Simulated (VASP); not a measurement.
**A VASP 6.6.1 single-point calculation on SnS**

INCAR

```
EDIFF = 1E-7
BMIX = 0.5
LREAL = .FALSE.
NBANDS = 17
PREC = Accurate
METAGGA = TPSS
LASPH = .TRUE.
ENCUT = 520
ISIF = 2
ISMEAR = -1
IBRION = -1
LCHARG = .FALSE.
SIGMA = 0.02
NSW = 0
LWAVE = .FALSE.
NELM = 120
```

KPOINTS

```
KPOINTS created by Atomic Simulation Environment
0
Gamma
8 8 8
0 0 0
```

POSCAR

```
Sn S
 1.0000000000000000
     0.0000000000000000    3.2504939641999999    3.2401255623999998
     3.2504939641999999    0.0000000000000000    3.2401255623999998
     3.2504939641999999    3.2504939641999999    0.0000000000000000
 Sn  S
   1   1
Cartesian
  0.0000000000000000  0.0000000000000000  0.0000000000000000
  1.6252469820999997  1.6252469820999997  1.6200627811999999
```

The recommended PBE PAW datasets give the neutral cell 20 valence electrons.

Command

```
mpirun -np 1 vasp_std
```

OSZICAR

```
N       E                     dE             d eps       ncg     rms          rms(c)
DAV:   1     0.126381838659E+03    0.12638E+03   -0.98423E+03  2006   0.136E+03
DAV:   2    -0.447748789835E+01   -0.13086E+03   -0.12651E+03  2200   0.348E+02
DAV:   3    -0.201807231986E+02   -0.15703E+02   -0.15542E+02  2603   0.113E+02
DAV:   4    -0.206597640067E+02   -0.47904E+00   -0.47842E+00  2446   0.222E+01
DAV:   5    -0.206706100507E+02   -0.10846E-01   -0.10843E-01  2653   0.329E+00    0.725E+00
DAV:   6    -0.215394541543E+02   -0.86884E+00   -0.47819E+00  2053   0.264E+01    0.260E+00
DAV:   7    -0.215459728147E+02   -0.65187E-02   -0.12650E+00  2545   0.528E+00    0.238E+00
DAV:   8    -0.215160702819E+02    0.29903E-01   -0.13639E-01  2471   0.205E+00    0.155E+00
DAV:   9    -0.215116292833E+02    0.44410E-02   -0.36183E-02  2552   0.113E+00    0.758E-01
DAV:  10    -0.215143490171E+02   -0.27197E-02   -0.12925E-02  2372   0.768E-01    0.153E-01
DAV:  11    -0.215145090594E+02   -0.16004E-03   -0.69860E-04  2298   0.309E-01    0.531E-02
DAV:  12    -0.215146682227E+02   -0.15916E-03   -0.31750E-04  2256   0.970E-02    0.191E-02
DAV:  13    -0.215146940229E+02   -0.25800E-04   -0.57544E-05  2314   0.391E-02    0.907E-03
DAV:  14    -0.215147038623E+02   -0.98394E-05   -0.31989E-05  2125   0.286E-02    0.113E-02
DAV:  15    -0.215147027919E+02    0.10704E-05   -0.14996E-06  2693   0.788E-03    0.221E-03
DAV:  16    -0.215147028122E+02   -0.20203E-07   -0.28112E-07  2107   0.305E-03
   1 F= -.21514703E+02 E0= -.21514697E+02  d E =-.125838E-04
```

From OUTCAR

```
k-points           NKPTS =     59   k-points in BZ     NKDIM =     59   number of bands    NBANDS=     17

   NELECT =      20.0000    total number of electrons

   dimension x,y,z NGX =    36 NGY =   36 NGZ =   36
   dimension x,y,z NGXF=    72 NGYF=   72 NGZF=   72

  energy-cutoff  :      520.00
  volume of cell :       68.47
      direct lattice vectors                 reciprocal lattice vectors
     0.000000000  3.250493964  3.240125562    -0.153822774  0.153822774  0.154315007
     3.250493964  0.000000000  3.240125562     0.153822774 -0.153822774  0.154315007
     3.250493964  3.250493964  0.000000000     0.153822774  0.153822774 -0.154315007

 k-points in reciprocal lattice and weights: KPOINTS created by Atomic Simulation Env
   0.00000000  0.00000000  0.00000000       0.002
   0.12500000  0.00000000  0.00000000       0.016
   0.25000000  0.00000000  0.00000000       0.016
   0.37500000  0.00000000  0.00000000       0.016
   0.50000000  0.00000000  0.00000000       0.008
   0.12500000  0.12500000  0.00000000       0.004
   0.25000000  0.12500000  0.00000000       0.016
   0.37500000  0.12500000  0.00000000       0.016
   ...

 E-fermi :   3.6812

 k-point     1 :       0.0000    0.0000    0.0000
  band No.  band energies     occupation
      1     -18.2140      2.00000
      2     -18.2140      2.00000
      3     -18.2136      2.00000
      4     -18.1966      2.00000
      5     -18.1963      2.00000
      6      -9.8082      2.00000
      7      -1.4303      2.00000
      8       1.0591      2.00000
      9       1.0591      2.00000
     10       1.0701      2.00000
     11       5.4026      0.00000
     12       5.4114      0.00000
     13       5.4114      0.00000
     14       9.2843      0.00000
     15      11.4327      0.00000
     16      11.4741      0.00000
     17      12.9409      0.00000

 k-point     2 :       0.1250    0.0000    0.0000
  band No.  band energies     occupation
      1     -18.2146      2.00000
      2     -18.2134      2.00000
      3     -18.2131      2.00000
      4     -18.1967      2.00000
      5     -18.1964      2.00000
      6      -9.7374      2.00000
      7      -1.8633      2.00000
      8       0.9744      2.00000
      9       0.9827      2.00000
     10       1.3083      2.00000
     11       5.3658      0.00000
     12       5.5577      0.00000
     13       5.5623      0.00000
     14       9.8900      0.00000
     15      10.9903      0.00000
     16      11.0213      0.00000
     17      12.5192      0.00000

 k-point     3 :       0.2500    0.0000    0.0000
  band No.  band energies     occupation
      1     -18.2161      2.00000
      2     -18.2117      2.00000
      3     -18.2115      2.00000
      4     -18.1964      2.00000
      5     -18.1961      2.00000
      6      -9.5531      2.00000
      7      -2.6805      2.00000
      8       0.7908      2.00000
      9       0.8011      2.00000
     10       1.5439      2.00000
     11       5.6799      0.00000
     12       5.8631      0.00000
     13       5.8634      0.00000
     14      10.6222      0.00000
     15      10.7698      0.00000
     16      10.7871      0.00000
     17      12.6353      0.00000

 ...

  Total        0.2148736      0.2148736      0.2140617      0.0000000      0.0000000     -0.0000000
  in kB        5.0280899      5.0280899      5.0090913      0.0000000      0.0000000     -0.0000000
  external PRESSURE =       5.0217570 kB  Pullay stress =       0.0000000 kB

 POSITION                                       TOTAL-FORCE (eV/Angst)
 -----------------------------------------------------------------------------------
      0.00000      0.00000      0.00000         0.000000      0.000000      0.000000
      1.62525      1.62525      1.62006        -0.000000     -0.000000     -0.000000
 -----------------------------------------------------------------------------------
    total drift:                               -0.000000     -0.000000     -0.000000

  FREE ENERGIE OF THE ION-ELECTRON SYSTEM (eV)
  ---------------------------------------------------
  free  energy   TOTEN  =       -21.5147028122 eV

  energy  without entropy=      -21.5146902283  energy(sigma->0) =      -21.51469652
```

It converged. Results: gap between bands v and c on the k mesh 0.22 eV; least direct gap on the k mesh 0.81 eV; pressure 0.5 GPa. Band v is the last that the valence electrons fill when counted band by band, and c is the next.

On sound settings PBE gives a gap of 0.11 eV on its mesh and a pressure of 0.5 GPa for the intended cell.

The run took about 5.5 min on one core of a shared host (Intel Xeon Platinum 8488C) and held 0.25 GiB at most.
